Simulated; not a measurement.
**Relaxing Li₃Pb**

All numbers below come from an electronic-structure code, DFT PBE, scalar-relativistic, plane waves, PAW. Cutoff 420 eV, Γ-centred k mesh, Gaussian smearing, no spin polarisation in the final step.

The start puts Li₃Pb on the Cu3Au (L1_2) structure type (Pm-3m, No. 221), with Pb in place of Au, Li in place of Cu, at a guessed volume.

```xyz
4
Lattice="4.1645 0.0000 0.0000 0.0000 4.1645 0.0000 0.0000 0.0000 4.1645" Properties=species:S:1:pos:R:3 pbc="T T T"
Li    0.0000    2.0822    2.0822
Li    2.0822    0.0000    2.0822
Li    2.0822    2.0822    0.0000
Pb    0.0000    0.0000    0.0000
```

Cell and atoms relax at zero pressure; the relaxation can't lower the symmetry of the start.

Formation energies are uncorrected and refer to the elements' standard structures at the same level.

(1) What does it relax into?

(2) What are its volume, energy, density and gap?

Results:

(1) It keeps Pm-3m (No. 221). The result has the Cu3Au (L1_2) structure. Conventional cell: a = 4.291 Å. Around Li lie 4 Pb at 3.03 Å and 8 Li at 3.03 Å; Pb is coordinated by 12 Li at 3.03 Å.

```cif
data_structure
_symmetry_space_group_name_H-M 'Pm-3m'
_symmetry_Int_Tables_number 221
_cell_length_a 4.2909
_cell_length_b 4.2909
_cell_length_c 4.2909
_cell_angle_alpha 90.000
_cell_angle_beta 90.000
_cell_angle_gamma 90.000
_cell_volume 79.00
loop_
_atom_site_label
_atom_site_type_symbol
_atom_site_symmetry_multiplicity
_atom_site_Wyckoff_symbol
_atom_site_fract_x
_atom_site_fract_y
_atom_site_fract_z
_atom_site_occupancy
Li1 Li 3 c 0.00000 0.50000 0.50000 1
Pb1 Pb 1 a 0.00000 0.00000 0.00000 1
```

(2) The volume per atom is 19.75 Å³. The density is 4.79 g/cm³, the energy over the elements is -0.24 eV/atom and the gap on the 12×12×12 mesh is 0 eV (a metal).

The final run used a 12×12×12 mesh on its 4-atom cell and 0.10 eV smearing. For metals, differences of a few meV/atom aren't resolved. Spin–orbit coupling is left out. A structure relaxed within its symmetry needn't be a true minimum. The steps took about 50 core-seconds in all.

Cost: 3 runs of about 0.81 core-minutes in all, on Arm Neoverse V1 (shared hosts).